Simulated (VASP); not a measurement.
# SiC: MP2 pressure from two volumes

SiC, F-43m (no. 216), 2 atoms in the cell. HF, MP2 total energies; PAW potentials Si_GW, C_GW (PBE set).

k mesh of the Hartree-Fock energy: 5 × 5 × 5; Volumes (share of the given one): 0.97, 1.03; Algorithm: Laplace-transformed MP2.

## Input

INCAR.step1:
```
SYSTEM = SiC
ISMEAR   = 0              ! smearing method
SIGMA    = 0.01           ! smearing width, eV
EDIFF    = 1E-7           ! SCF threshold, eV
PREC     = Accurate       ! precision mode
LASPH    = .True.         ! aspherical terms in the spheres
LREAL    = .False.        ! projectors in reciprocal space
LCHARG   = .False.        ! write CHGCAR
ENCUT    = 550            ! plane-wave cutoff, eV
GGA      = PE             ! functional
LWAVE    = .True.         ! write WAVECAR
ALGO     = Normal         ! electronic algorithm
```

INCAR.step2, as INCAR.step1 but for:
```
- EDIFF = 1E-7
- LWAVE = .True.
- ALGO = Normal
+ EDIFF = 1E-6
+ LHFCALC = .True.
+ AEXX = 1.0
+ ALDAC = 0.0
+ AGGAC = 0.0
+ HFRCUT = -1
+ PRECFOCK = Fast
+ ALGO = All
+ LWAVE = .False.
+ KPAR = 8
```

INCAR.step3:
```
SYSTEM = SiC
ISMEAR   = 0              ! smearing method
SIGMA    = 0.01           ! smearing width, eV
EDIFF    = 1E-6           ! SCF threshold, eV
PREC     = Accurate       ! precision mode
LASPH    = .True.         ! aspherical terms in the spheres
LREAL    = .False.        ! projectors in reciprocal space
LCHARG   = .False.        ! write CHGCAR
ENCUT    = 550            ! plane-wave cutoff, eV
GGA      = PE             ! functional
LWAVE    = .True.         ! write WAVECAR
ALGO     = Normal         ! electronic algorithm
```

INCAR.step4, as INCAR.step3 but for:
```
- EDIFF = 1E-6
- ALGO = Normal
+ EDIFF = 1E-7
+ LHFCALC = .True.
+ AEXX = 1.0
+ ALDAC = 0.0
+ AGGAC = 0.0
+ HFRCUT = -1
+ PRECFOCK = Fast
+ LORBITALREAL = .True.
+ ALGO = All
```

INCAR.step5, as INCAR.step4 but for:
```
- EDIFF = 1E-7
- ALGO = All
+ EDIFF = 1E-8
+ ALGO = Exact
+ NELM = 1
+ NBANDS = 609
```

INCAR.step6, as INCAR.step5 but for:
```
- HFRCUT = -1
- ALGO = Exact
- NELM = 1
- NBANDS = 609
- LWAVE = .True.
+ ALGO = ACFDTRK
+ NOMEGA = 6
+ LMP2LT = .True.
+ KPAR = 4
+ NBANDS = 616
+ LWAVE = .False.
```

INCAR.step11, as INCAR.step6 but for:
```
- ALGO = ACFDTRK
- NOMEGA = 6
- LMP2LT = .True.
- KPAR = 4
- NBANDS = 616
- LWAVE = .False.
+ HFRCUT = -1
+ ALGO = Exact
+ NELM = 1
+ NBANDS = 634
+ LWAVE = .True.
```

INCAR.step12, as INCAR.step11 but for:
```
- HFRCUT = -1
- ALGO = Exact
- NELM = 1
- NBANDS = 634
- LWAVE = .True.
+ ALGO = ACFDTRK
+ NOMEGA = 6
+ LMP2LT = .True.
+ KPAR = 4
+ NBANDS = 640
+ LWAVE = .False.
```

KPOINTS.step1:
```
Automatic mesh
0
Gamma
  5 5 5
  0 0 0
```

KPOINTS.step3:
```
Automatic mesh
0
Gamma
  3 3 3
  0 0 0
```

POSCAR.step1:
```
SiC
1.0
    0.0000000000      2.1569883941      2.1569883941
    2.1569883941      0.0000000000      2.1569883941
    2.1569883941      2.1569883941      0.0000000000
Si C
1 1
Direct
    0.0000000000      0.0000000000      0.0000000000
    0.7500000000      0.7500000000      0.7500000000
```

POSCAR.step7:
```
SiC
1.0
    0.0000000000      2.2005756606      2.2005756606
    2.2005756606      0.0000000000      2.2005756606
    2.2005756606      2.2005756606      0.0000000000
Si C
1 1
Direct
    0.0000000000      0.0000000000      0.0000000000
    0.7500000000      0.7500000000      0.7500000000
```

Commands (each step's output is kept before the next begins):
```
cat potpaw_PBE.64/Si_GW/POTCAR potpaw_PBE.64/C_GW/POTCAR > POTCAR
cp INCAR.step1 INCAR
cp KPOINTS.step1 KPOINTS
cp POSCAR.step1 POSCAR
mpirun -np 8 vasp_std > vasp.out
cp INCAR.step2 INCAR
mpirun -np 8 vasp_std > vasp.out
rm WAVECAR CHG
cp INCAR.step3 INCAR
cp KPOINTS.step3 KPOINTS
mpirun -np 8 vasp_std > vasp.out
cp INCAR.step4 INCAR
mpirun -np 8 vasp_std > vasp.out
cp INCAR.step5 INCAR
mpirun -np 8 vasp_std > vasp.out
cp INCAR.step6 INCAR
mpirun -np 8 vasp_std > vasp.out
rm WAVECAR CHG
cp INCAR.step1 INCAR
cp KPOINTS.step1 KPOINTS
cp POSCAR.step7 POSCAR
mpirun -np 8 vasp_std > vasp.out
cp INCAR.step2 INCAR
mpirun -np 8 vasp_std > vasp.out
rm WAVECAR CHG
cp INCAR.step3 INCAR
cp KPOINTS.step3 KPOINTS
mpirun -np 8 vasp_std > vasp.out
cp INCAR.step4 INCAR
mpirun -np 8 vasp_std > vasp.out
cp INCAR.step11 INCAR
mpirun -np 8 vasp_std > vasp.out
cp INCAR.step12 INCAR
mpirun -np 8 vasp_std > vasp.out
```

## Result

- MP2 pressure (GPa): -0.5
- Pressure in Hartree-Fock (GPa): 1.0
- Volumes (Å³/atom): 10.036, 10.656
- Energy, smaller less larger volume (meV/atom): -1.8
- Pressure from correlation alone (GPa): -1.5

The pressure is the energy difference between the two volumes (0.97 and 1.03 of the given one) over their difference.

VASP 6.6.1 took 3164 s on 8 cores (Intel Xeon Platinum 8559C (Emerald Rapids)), a shared host.
